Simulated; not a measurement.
Theory: DFT PBE, scalar-relativistic, plane waves, PAW. Plane waves to 420 eV, an 18×18×6 mesh through Γ for the 4-atom cell and 0.10 eV Gaussian smearing; no spin polarisation.

Formation energies are uncorrected and count from the elements' standard states at the same level.

Question: Suggest a trial structure for a hexagonal metal that holds Ta and 2 more elements, with a formation energy near −1.74 eV/atom and about 16 Å³ per atom, in a cell of 4 atoms.

Answer: TaTlO2, space group P-6m2 (No. 187). Ta is surrounded by 6 O at 2.13 Å and 6 Ta at 3.04 Å; Tl is surrounded by 2 O at 2.70 Å and 6 Tl at 3.04 Å; O has 3 Ta at 2.13 Å, 1 O at 2.42 Å and 1 Tl at 2.70 Å.

```
CELL_PARAMETERS angstrom
3.03888 0.00000 0.00000
-1.51944 2.63175 0.00000
0.00000 0.00000 7.81949
ATOMIC_POSITIONS crystal
Ta 0.00000 0.00000 0.50000
Tl 0.66667 0.33333 0.00000
O 0.66667 0.33333 0.65502
O 0.66667 0.33333 0.34498
```

| Property | Result |
| --- | --- |
| Volume per atom | 15.63 Å³ |
| Density | 11.08 g/cm³ |
| Energy over the elements | −1.74 eV/atom |
| Gap on the 18×18×6 mesh of the 4-atom cell | 0 eV (a metal) |

The cell was found from a structure generator's guess, not taken from experiment. The answer needn't be unique; the calculation gave this one.

Spin–orbit coupling, which can matter for Ta and Tl, is left out. Symmetry constrained the relaxation, so the result can be a saddle point.

Wall time of the runs with 4 atoms in the input, where recorded: PBE single point (3 runs), 2.9 to 10 s each; PBE cell relaxation (2 runs), 14 s to 2.7 min each. They ran on one thread of Arm Neoverse V2. Launch command: `dft run input.yaml --threads 1 --pin off --max-ram 2048MiB --backend cpu --events-out ev --progress --plain --runs-dir out`. This isn't a like-for-like benchmark. The hosts were shared with other jobs. The program was a development build.
